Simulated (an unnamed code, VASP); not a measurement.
## Ni in VASP and in the unnamed code

```xyz
2
Lattice="1.5108 0.8723 2.8017 -1.5108 0.8723 2.8017 0.0000 -1.7446 2.8017" Properties=species:S:1:pos:R:3 pbc="T T T"
Ni    0.0000    0.0000    1.9125
Ni    0.0000    0.0000    6.4925
```

Alike in both runs: task relaxation of cell and atoms; functional PBEsol; k mesh 6 × 6 × 6; occupations gaussian, width 0.1 eV; no spin polarisation.

|  | VASP | unnamed code |
| --- | --- | --- |
| version | VASP 6.6.1 | unnamed code |
| potentials or method | VASP PAW PBE potentials, release 64 (Ni) | scalar-relativistic, plane waves, PAW |
| plane-wave cutoff (eV) | 600 | 420 |
| valence electrons in the cell | 20 | 36 |

```csv
,VASP,unnamed code,unnamed code less VASP
"gap on the k mesh at the Fermi level, each at its own relaxed structure (eV)",none,none,-
relaxed volume (Å³/atom),10.28,10.29,+0.012
relaxed cell length with the largest relative difference (Å),4.234,4.240,+0.0062
energy change over the relaxation (meV/atom),-1132,-1153,-21.0
```

A gap of «none» marks a metal or a gap that the smearing closes. The two sets of potentials don't hold the same shells in valence.

Caveats: the k mesh is coarse (spacing up to 0.42 Å⁻¹), so the values aren't converged; the PAW data sets were made with another functional, which shifts forces and pressure a little (VASP); the run has no spin polarisation. Spin polarisation is off, so any magnetic state and its effect on volume and gap are missing.
